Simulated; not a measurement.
## Calculated gradients and hyperfine constants around a point defect for CsPbBr3 with Ni replacing Pb

Defect: Ni replacing Pb, neutral cell, 20 atoms; a supercell of CsPbBr3 (cubic perovskite type, Pm-3m) built from an entry of the Crystallography Open Database (COD), with the ions relaxed around the defect (PBE).

Space group Fmm2 (No. 42); a = 11.7400, b = 16.6029, c = 16.6029 Å.

| site | Wyckoff | site symmetry | x | y | z |
| --- | --- | --- | --- | --- | --- |
| Cs1 | 8d | .m. | 0.2253 | 0.0000 | 0.2620 |
| Cs3 | 8b | ..2 | 0.2500 | 0.2500 | 0.9901 |
| Ni | 4a | mm2 | 0.5000 | 0.0000 | 0.9873 |
| Pb6 | 4a | mm2 | 0.0000 | 0.0000 | 0.9988 |
| Pb7 | 8c | m.. | 0.5000 | 0.7646 | 0.2345 |
| Br9 | 8c | m.. | 0.5000 | 0.1134 | 0.1113 |
| Br10 | 8c | m.. | 0.5000 | 0.6194 | 0.1324 |
| Br11 | 8c | m.. | 0.0000 | 0.8654 | 0.8832 |
| Br12 | 8c | m.. | 0.5000 | 0.8882 | 0.8872 |
| Br17 | 8d | .m. | 0.2702 | 0.0000 | 0.9962 |
| Br19 | 8b | ..2 | 0.7500 | 0.2500 | 0.2565 |

One atom of each set is listed; the run and its k-mesh use a cell of 20 atoms with edges of 10.17, 10.17, 10.17 Å.

Level of theory: DFT, r2SCAN, plane waves and PAW, scalar-relativistic, collinear spin, 500 eV cutoff, Γ-centred 2×2×2 k-points, Fermi–Dirac smearing 0.01 eV. Start moments as typed (μB): 2 on each Ni, none on the rest.

Conventions: |V_zz| ≥ |V_yy| ≥ |V_xx|, η = (V_xx − V_yy)/V_zz, C_Q = eQV_zz/h.

Moments used: Q(61Ni) = 162.0 mb; Q(79Br) = 308.7 mb; Q(133Cs) = -3.430 mb. A dash for C_Q marks nuclei without such a moment.

A_iso = (2μ₀/3) g_e μB g_N μN ρ_s(0)/(2S h), the Fermi-contact part, from the all-electron spin density at the nucleus; none is given for heavy atoms that carry spin.

The last gradient column comes from a run on the pure host: its own cell of 5 atoms at the same lattice, r2SCAN, 6×6×6 k-points, ions relaxed with PBE. Small differences can come from the two k-meshes.

**Question.** What gradients do the nuclei at and around the defect feel?

**Answer.** The cell carries 2 unpaired electrons (S = 1).

```
site  atoms alike  distance (Å)  V_zz (10²¹ V/m²)     η  C_Q (MHz)  V_zz (η) in the pure host  m (μB)    A_iso (MHz)
  Ni            1          0.00              1.83  0.09       7.19                    Pb 0.00    1.58    36.4 (61Ni)
Br12            2          2.49              26.8  0.01        200               18.74 (0.00)    0.05    77.2 (81Br)
Br17            2          2.70              27.4  0.00        204               18.74 (0.00)    0.04    78.8 (81Br)
 Br9            2          2.79              28.7  0.01        214               18.74 (0.00)    0.02    67.7 (81Br)
 Cs1            2          4.58             -2.19  0.12      0.182                       0.00    0.00   -0.7 (133Cs)
 Cs3            2          5.08             -1.53  0.40      0.127                       0.00    0.00   -0.5 (133Cs)
 Pb7            2          5.67              4.54  0.07          –                       0.00    0.01  158.6 (207Pb)
 Pb6            1          5.87             14.92  0.14          –                       0.00    0.01  213.0 (207Pb)
Br19            2          6.37             18.56  0.04        139               18.74 (0.00)    0.00     2.6 (81Br)
```

The nearest sites are listed, then the nearest (where missing) and the farthest of each element: 9 of 11 sites, with |V_zz| up to 18.91 on the others.

Against the pure host, among the host's own atoms, the gradient tensor moves most on Pb6 at 5.87 Å, by 14.92 along its most changed direction (V_zz from 0.00 to 14.92); on Br19, the farthest listed (6.37 Å), it moves by 3.15.

The impurity has 6 Br at 2.49–2.79 Å.

The defect repeats with the cell of 20 atoms, so it feels its images. Cs3, Pb7, Pb6 and Br19 lie about as near to a second image as to the first, so V_zz and η there (zeros too) aren't those beside a lone defect. This high-symmetry form of CsPbBr3 is unstable when cold, to tilts of the octahedra. The symmetry of the cell holds that distortion back, wholly or in part, and it would change the field gradients, the more the larger the distortion. The program didn't check the stability of this electronic state in full, so a lower one may lie near. Spin–orbit coupling is left out, which by the program's warning shifts gradients at and beside heavy atoms such as Pb by some per cent, and by up to a factor of two. With these PAW files V_zz is typically within 2 to 3 % of all-electron values, but misses above 10 % occur on Ni. Semilocal functionals spread defect spins too far and underestimate core polarisation. Measured constants also hold orbital terms, which on transition-metal ions can be as large as the contact part and opposite in sign. On Ni A_iso is a small difference of large parts, and can be wrong severalfold and even in sign.

Timing: of two timed runs behind this (inputs of 5 to 20 atoms), the shorter took 47 s of wall time and the longer 87 s, on 1 to 4 threads of Arm Neoverse N1 or Arm Neoverse V2. Launch command of the longer: `dft run input.yaml --threads 4 --pin off --max-ram 8192MiB --backend cpu --events-out ev --progress --plain --runs-dir out`. The machines were shared, and the program was a development build.
